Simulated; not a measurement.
Theory: DFT PBE, scalar-relativistic, plane waves, PAW. Settings: cutoff 420 eV, Γ-centred meshes spaced at most about 0.3 Å⁻¹, and about 0.25 Å⁻¹ or finer for metals (2π included), Gaussian smearing. No spin polarisation.

All energies are static (0 K, no zero-point motion).

Compare these two cells of BeZn4O, each relaxed at this level.

A.

```
CELL_PARAMETERS angstrom
3.83551 0.00000 0.00000
0.00000 3.83551 0.00000
0.00000 0.00000 5.57021
ATOMIC_POSITIONS crystal
Be 0.50000 0.50000 0.50000
Zn 0.50000 0.00000 0.74493
Zn 0.00000 0.50000 0.25507
Zn 0.50000 0.00000 0.25507
Zn 0.00000 0.50000 0.74493
O 0.00000 0.00000 0.00000
```

B.

```
CELL_PARAMETERS angstrom
4.20754 0.00000 0.00000
-2.10377 3.64384 0.00000
0.00000 0.00000 5.50224
ATOMIC_POSITIONS crystal
Be 0.00000 0.00000 0.00000
Zn 0.33333 0.66667 0.00000
Zn 0.66667 0.33333 0.00000
Zn 0.33333 0.66667 0.50000
Zn 0.66667 0.33333 0.50000
O 0.00000 0.00000 0.50000
```

Task: Which would you expect to be lower, and how large is the difference?

Result: A is lower, by 266 meV/atom. A has space group P4/mmm (No. 123), 13.7 Å³/atom and no gap on its mesh; B has space group P6/mmm (No. 191), 14.1 Å³/atom and no gap. Counting Be or Zn atoms around O (for each partner element, those within 1.25 times its shortest distance or 1.15 times the sum of covalent radii, where it is the nearest in units of that sum or under 1.3; the shortest distance is added where it is long for a bond), A has O 8 from 2.4 Å and B has O 6 from 2.4 Å. Both come from invented guesses.

Cells relaxed within their symmetry can be saddle points.
